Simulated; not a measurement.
Elements on the sites of an ideal fcc lattice, at a guessed lattice constant:

```yaml
crystal:
  lattice:
    - [-5.76261, 3.84174, 1.92087]
    - [5.76261, 3.84174, -1.92087]
    - [-1.92087, -3.84174, -5.76261]
  atoms:
    - { symbol: Al, position: [0.10000, 0.70000, 0.80000] }
    - { symbol: Al, position: [0.60000, 0.20000, 0.80000] }
    - { symbol: Al, position: [0.65000, 0.55000, 0.70000] }
    - { symbol: Al, position: [0.70000, 0.90000, 0.60000] }
    - { symbol: Al, position: [0.35000, 0.45000, 0.30000] }
    - { symbol: Al, position: [0.40000, 0.80000, 0.20000] }
    - { symbol: Al, position: [0.00000, 0.00000, 0.00000] }
    - { symbol: Al, position: [0.45000, 0.15000, 0.10000] }
    - { symbol: V, position: [0.05000, 0.35000, 0.90000] }
    - { symbol: V, position: [0.75000, 0.25000, 0.50000] }
    - { symbol: V, position: [0.80000, 0.60000, 0.40000] }
    - { symbol: V, position: [0.85000, 0.95000, 0.30000] }
    - { symbol: V, position: [0.50000, 0.50000, 0.00000] }
    - { symbol: Cu, position: [0.55000, 0.85000, 0.90000] }
    - { symbol: Cu, position: [0.15000, 0.05000, 0.70000] }
    - { symbol: Cu, position: [0.20000, 0.40000, 0.60000] }
    - { symbol: Cu, position: [0.25000, 0.75000, 0.50000] }
    - { symbol: Cu, position: [0.30000, 0.10000, 0.40000] }
    - { symbol: Cu, position: [0.90000, 0.30000, 0.20000] }
    - { symbol: Cu, position: [0.95000, 0.65000, 0.10000] }
```

Cell and atoms were relaxed without symmetry on coarser meshes and computed once more. All numbers below come from an electronic-structure code, DFT PBE, scalar-relativistic, plane waves, PAW.

Cutoff 420 eV; k points 6×6×6 on the computed 20-atom cell (Γ-centred); Gaussian smearing, width 0.10 eV; no spin polarisation.

The relaxation ran on 2×2×2 (shifted) and then 4×4×4 k points with a smearing of 0.1 eV, from sites shaken by 0.02 Å.

Question: What does the relaxation give?

Answer: A volume of 13.76 Å³/atom and no gap on the mesh. It lies 0.07 eV/atom below the elements' standard states (static lattices, no corrections for gases). The atoms leave their sites by 0.11 Å (root mean square) and 0.19 Å at most, and the cell stretches by up to 1.0 % at fixed volume.

```yaml
crystal:
  lattice:
    - [-5.68205, 3.76693, 1.93196]
    - [5.69763, 3.79956, -1.94569]
    - [-1.88373, -3.77666, -5.74537]
  atoms:
    - { symbol: Al, position: [0.10081, 0.68315, 0.77315] }
    - { symbol: Al, position: [0.60653, 0.20325, 0.80256] }
    - { symbol: Al, position: [0.63460, 0.52907, 0.68720] }
    - { symbol: Al, position: [0.70133, 0.89703, 0.60277] }
    - { symbol: Al, position: [0.33283, 0.44710, 0.29840] }
    - { symbol: Al, position: [0.38862, 0.80079, 0.19202] }
    - { symbol: Al, position: [0.98376, 0.99223, 0.01170] }
    - { symbol: Al, position: [0.46313, 0.16118, 0.10618] }
    - { symbol: V, position: [0.05831, 0.34166, 0.88238] }
    - { symbol: V, position: [0.75068, 0.24037, 0.49588] }
    - { symbol: V, position: [0.79057, 0.60510, 0.38655] }
    - { symbol: V, position: [0.84400, 0.95520, 0.32168] }
    - { symbol: V, position: [0.50479, 0.51527, 0.01693] }
    - { symbol: Cu, position: [0.55285, 0.85307, 0.89573] }
    - { symbol: Cu, position: [0.16543, 0.04438, 0.71637] }
    - { symbol: Cu, position: [0.20655, 0.40705, 0.59476] }
    - { symbol: Cu, position: [0.25059, 0.76064, 0.49417] }
    - { symbol: Cu, position: [0.28956, 0.09681, 0.40051] }
    - { symbol: Cu, position: [0.90570, 0.31261, 0.19935] }
    - { symbol: Cu, position: [0.95450, 0.65001, 0.09154] }
```

Cost: 2 runs of about 22 core-minutes in all (earlier runs that led there not counted), on Arm Neoverse V1 (shared hosts).